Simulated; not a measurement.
AlBSb2 as one 8-atom ordering (I-42d) on the zincblende lattice, relaxed with r2SCAN. The symmetry is I-42d (No. 122, tetragonal); conventional cell a = 5.783 Å, c = 11.158 Å, 23.32 Å³ an atom. B is surrounded by 4 Sb at 2.32 Å; Sb is surrounded by 2 B at 2.32 Å and 2 Al at 2.66 Å; Al is surrounded by 4 Sb at 2.66 Å.

```
CELL_PARAMETERS angstrom
-2.89136 2.89136 5.57876
2.89136 -2.89136 5.57876
2.89136 2.89136 -5.57876
ATOMIC_POSITIONS crystal
B 0.00000 0.00000 0.00000
Sb 0.37500 0.32442 0.44942
B 0.75000 0.25000 0.50000
Sb 0.07442 0.62500 0.94942
Al 0.50000 0.50000 0.00000
Sb 0.87500 0.92558 0.55058
Al 0.25000 0.75000 0.50000
Sb 0.67558 0.12500 0.05058
```

The questions ask for values computed with an electronic-structure code on this geometry. Note: simulated data, non-magnetic, for a generated structure that need not be the stable one.

Given (6×6×6 mesh): The PBE gap is indirect, 0.65 eV (Γ to Γ–M (0.30 of the way from Γ)), below the direct gap of 0.74 eV at Γ–M (0.10 of the way from Γ).

(1) What does r2SCAN give for the gap (6×6×6 mesh)?

(2) How does the gap change from PBE to HSE06 (4×4×4)?

(3) How does the gap change from PBE to PBE0 (4×4×4)?

(4) What do these levels agree on?

Answers

(1) The r2SCAN gap is indirect, 0.85 eV (Γ to Γ–M (0.29 of the way from Γ)), below the direct gap of 0.95 eV at Γ–M (0.10 of the way from Γ). The gap differs by +0.20 eV from PBE's.

(2) The HSE06 gap is indirect, 1.14 eV (Γ to Γ–M (0.29 of the way from Γ)), below the direct gap of 1.24 eV at Γ–M (0.10 of the way from Γ). The gap differs by +0.49 eV from PBE's.

(3) With PBE0 the valence top lies at Γ and the conduction bottom at Γ–M (0.29 of the way from Γ), 1.77 eV higher; the smallest vertical gap, at Γ–M (0.10 of the way from Γ), is 1.87 eV. The gap differs by +1.12 eV from PBE's.

(4) r2SCAN covers 41 % of the step from PBE to HSE06, while HSE06 needs about 12 times r2SCAN's rough cost (on a coarser mesh). Among these functionals the gap stays indirect.

Where an edge lies off the special points, it is a point of the mesh or the k point where a search put PBE's edge or least direct gap, reused for the other functionals, whose own edges may lie a little apart; PBE's own value is read along its path and can be a few hundredths of an eV high.

Timing: 7 timed runs behind this (inputs of 8 atoms) took 16 s to 3.9 min of wall time each (median 65 s), on 4 threads of Arm Neoverse V1. For example: PBE band structure, 16 s; r2SCAN single point, 18 s; PBE relaxation, 35 s; r2SCAN relaxation, 65 s; HSE06 single point, 3.8 min; PBE0 single point, 3.9 min. Launch command: `dft run input.yaml --threads 4 --pin off --max-ram 6451MiB --backend cpu --events-out ev --progress --plain --runs-dir out`. The times give a sense of scale, and aren't a controlled comparison. The hosts were shared, so the times are rough. The program was a development build.
